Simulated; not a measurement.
Input

```yaml
crystal:
  lattice:
    - [0.0, 3.1400121364, 3.1400121364]
    - [3.1400121364, 0.0, 3.1400121364]
    - [3.1400121364, 3.1400121364, 0.0]
  atoms:
    - { symbol: Al, position: [0.125, 0.125, 0.125] }
    - { symbol: Al, position: [0.875, 0.875, 0.875] }
hamiltonian:
  xc: pbe
  pseudopotentials:
    kind: paw
    paw:
      Al: "pseudopotentials/Al.paw"
basis:
  ecutwfc: 420
  fft_grid_basis: typed
kpoints:
  mp_grid: { grid: [15, 15, 15], shift: [0, 0, 0] }
magnetization:
  spin_polarized: false
scf:
  occupations: { method: fermi_dirac, width: 0.1 }
output:
  stress: true
```

Output

```
Engine: dft, x86_64-unknown-linux-gnu
Pseudopotentials: kind: paw
Pseudopotential: Al, paw, valence charge 3, recommended cutoff 420 eV (normal) 
Functional definition: PBE
  parameter kappa = 0.804
  parameter beta = 0.06672455060314922
  exchange = pbe_x(kappa = kappa, mu = beta*pi^2/3)
  correlation = pbe_c(beta = beta)
Crystal: 2 atoms, lattice volume = 61.919 Å³
Basis set: ecut = 420 eV, 1243 PW (Γ)
Bands: 7, of which v1, the nominal top of the filled ones, is band 3 counted from 1 (2 counted from 0)
Symmetry: 48 space group operations
Space group: Fd-3m (ITA 227), of the structure as read, at distance tolerance 4.0e-5 Å
k-points: 120 of 3375
Non-local potential: Al, projectors of the file, l = 0: 2, l = 1: 2, l = 2: 1
PAW form: soft (Blöchl's): semilocal exchange-correlation on the pseudo side does not see the compensation charge
PAW one-centre angular grid: Al, 110 points (default); XC on 64 Gauss nodes
Initial density: superposition of atomic densities (neutral atoms: chi_scale 0, normalization atom), corrected by the library's trained network
Initial wavefunctions: pseudopotential atomic-orbital guess
Functional: x = pbe(κ = 0.804, μ = 0.2195149727645171), c = pbe(β = 0.06672455060314922)
SCF iter   1: F=—  HF=-1073.460485 eV  |F-HF|=—  |Δ(HF+E_count)|=         —  Δρ=9.33e-4  dr2=4.25e-4  ethr=1.77e-3  ⟨swp⟩=5.7  Hψ=7726  notcnv=0
SCF iter   2: F=—  HF=-1073.461209 eV  |F-HF|=—  |Δ(HF+E_count)|=   7.24e-4  Δρ=6.12e-4  dr2=1.95e-4  ethr=7.08e-6  ⟨swp⟩=2.5  Hψ=2104  notcnv=0
SCF iter   3: F=—  HF=-1073.461935 eV  |F-HF|=—  |Δ(HF+E_count)|=   7.26e-4  Δρ=5.89e-5  dr2=4.77e-6  ethr=3.25e-6  ⟨swp⟩=2.0  Hψ=1205  notcnv=0
SCF iter   4: F=—  HF=-1073.461941 eV  |F-HF|=—  |Δ(HF+E_count)|=   6.14e-6  Δρ=2.90e-5  dr2=9.43e-7  ethr=7.95e-8  ⟨swp⟩=2.0  Hψ=1210  notcnv=0
iter 5 did not close the SCF: its close was put off for the readings that it lacked (scf_convergence_deferred on its scf_iter line)
SCF iter   5: F=-1073.461941 eV  HF=-1073.461941 eV  |F-HF|=1.04e-8  |Δ(HF+E_count)|=   2.00e-7  Δρ=6.27e-6  dr2=3.87e-8  ethr=1.57e-8  ⟨swp⟩=1.3  Hψ=902  notcnv=0
SCF iter   6: F=-1073.461941 eV  HF=-1073.461941 eV  |F-HF|=6.23e-11  |Δ(HF+E_count)|=   6.58e-9  Δρ=1.90e-7  dr2=1.31e-11  ethr=6.45e-10  ⟨swp⟩=2.0  Hψ=2675  notcnv=0
SCF 1 converged in 6 iterations: F = -1073.461941 eV  dr2 = 1.31e-11
SCF converged after 6 iterations
Free energy (F): -1073.461941 eV
Harris-Foulkes:  -1073.461941 eV  (|F-HF|=6.23e-11)
Internal energy: -1073.403742 eV  (E = F + TS)
E sigma→0 (E₀):  -1073.432842 eV
Entropy (-TS):   -0.058199 eV (-29.100 meV/atom)
Fermi energy:    2.072253 eV
--- Per-component energies (eV) ---
  E_band       = -5.565766
  E_kinetic    = 37.780067
  E_local      = -18.717706  (includes V_loc(G=0)·N_el)
  E_nonlocal   = 21.837337
  E_hartree    = 6.225928
  E_xc         = -74.843121
  E_vxc        = -51.689273  (∫ρ·V_xc dr)
  E_paw        = -934.522368  (= ΣΔE_a)
  E_vpaw       = -7.228044  (= ΣTr[D̂ρ^β])
  E_aug_tail   = -0.000004  (compensation charges beyond the density's cutoff)
  E_ewald      = -111.163876
  E_smearing   = -0.058199  (= −TS)
  E_closure    = 0.000000  (closes the sum)
  Σ components = -1073.461941   (vs F -1073.461941, Δ=0.00e0)
--- Stress (GPa, compression-positive) ---
       -3.282453      -0.000000       0.000000
        0.000000      -3.282453      -0.000000
        0.000000      -0.000000      -3.282453
  P = ⅓ Tr σ = -3.2825 GPa (-32.825 kbar)
```

Timing: the PBE equation of state behind this (2 atoms in its input) needed 3.2 s of wall time on one thread (processor not recorded). The program was a development build.
